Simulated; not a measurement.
## Defects and dopants in LaSi

Calculated with a plane-wave PAW code (scalar-relativistic, PAW set soft_2), not measured. The host crystal, relaxed (Kohn–Sham gap 0.00 eV):

```xyz
8
Lattice="8.3528 0.0000 0.0000 0.0000 3.9628 0.0000 0.0000 0.0000 5.9857" Properties=species:S:1:pos:R:3 pbc="T T T"
La    6.8534    0.9907    0.6758
La    2.6771    0.9907    2.3171
La    1.4993    2.9721    5.3099
La    5.6757    2.9721    3.6686
Si   -0.2782    0.9907    3.6922
Si    3.8982    0.9907    5.2863
Si    8.6309    2.9721    2.2935
Si    4.4545    2.9721    0.6994
```

Atoms are relaxed in small periodic supercells at the host's cell. Formation energies are those of the neutral defect, with atoms from and to the elements' standard states and no corrections; they are left out where an element with a U changes, an open 4f shell is known to end too high at times, atoms moved far or the cell holds a carrier in a band. Distances are those to the atoms of the nearest element, out to 1.25 times the shortest (mean and range); atoms of other elements can lie among them. They are left out where the atom moved off its site or the cell is too small to hold the shell. Moments under 0.05 μB aren't shown.

```
         defect  method  host atoms  formation energy (eV)               nearest element, host → defect (Å)  notes
 C interstitial  PBEsol          32                   1.10  2 La: 2.26 (2.25 to 2.27) → 2.47 (2.44 to 2.50)      a
Lu on a Si site  PBEsol          32                      ?                                                ?      –
     La vacancy  PBEsol          32                   3.13  7 Si: 3.17 (3.11 to 3.26) → 3.21 (3.12 to 3.32)      –
```

Notes: a, one start site alone, and another structure may lie lower.

Q: Fill in the withheld row.

A: formation energy (eV): 2.52; nearest element, host → defect (Å): 2 Si: 2.49 → 2.74.

Among the PBEsol rows the formation energy rises in the order C interstitial (1.10), Lu on a Si site (2.52), La vacancy (3.13).

Caveats: one start alone; small cells.

Wall time of the runs, where recorded: PBEsol single point (3 runs, 32 atoms), 9.1 to 15 s each; PBEsol cell relaxation (6 runs, 8 atoms), 20 to 52 s each; PBEsol relaxation (3 runs, 31 to 33 atoms), 3.9 to 5.2 min each. They ran on 8 threads of Arm Neoverse V1 or Intel Xeon Platinum 8488C (Sapphire Rapids). Launch command: `dft run input.yaml --threads 8 --pin off --max-ram 14336MiB --backend cpu --events-out ev --progress --plain --runs-dir out`. The times give a sense of scale, and aren't a controlled comparison. The machines were shared, so the times are rough. The program was a development build.
